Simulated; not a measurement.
# ZnCd3S4: stable or not

It was reached by relaxing an invented guess, and it needn't be the stable form of this composition.

Computed with an electronic-structure code, DFT PBE, scalar-relativistic, plane waves, PAW. Settings of the last relaxation (8-atom cell): 420 eV, 12×12×2 k points, Gaussian smearing of 0.02 eV, no spin polarisation.

```
Zn Cd S
1.0
     4.10001    0.00000    0.00000
    -2.05000    3.55071    0.00000
     0.00000    0.00000   13.48399
Zn Cd S
1 3 4
Cartesian
  0.0000 2.3671 6.7744
  0.0000 2.3671 0.0465
  2.0500 1.1836 3.5327
  2.0500 1.1836 10.0473
  0.0000 2.3671 2.6022
  0.0000 2.3671 9.1300
  2.0500 1.1836 6.0981
  2.0500 1.1836 12.6035
```

Energies over the elements count from the elements' standard structures at the same level, with no fitted energy shifts.

Problem. These tests were run: energy against the elements; random kick, then relaxation without symmetry; phonons on a 2×2×1 q mesh. What do they show?

Solution.

```tsv
test	result
energy against the elements	−0.676 eV/atom
random kick, then relaxation without symmetry	returns
phonons on a 2×2×1 q mesh	no imaginary mode on the mesh
```

It fails none of these tests. Other phases of the system weren't compared here, so this isn't yet thermodynamic stability.

The reference form of S is held partly by dispersion forces, which this level lacks. The kick test ran on a coarse mesh. The run for the phonons used a 12×12×2 k mesh.

Wall times, where recorded: PBE single point (8 atoms), 3.2 s; PBE cell relaxation (8 atoms), 22 s; PBE phonon run, 29 min. They ran on 4 threads of Arm Neoverse V2. Launch command: `dft run input.yaml --threads 4 --pin off --max-ram 8192MiB --backend cpu --events-out ev --progress --plain --runs-dir out`. This isn't a like-for-like benchmark. The hosts were shared, and the program was a development build.
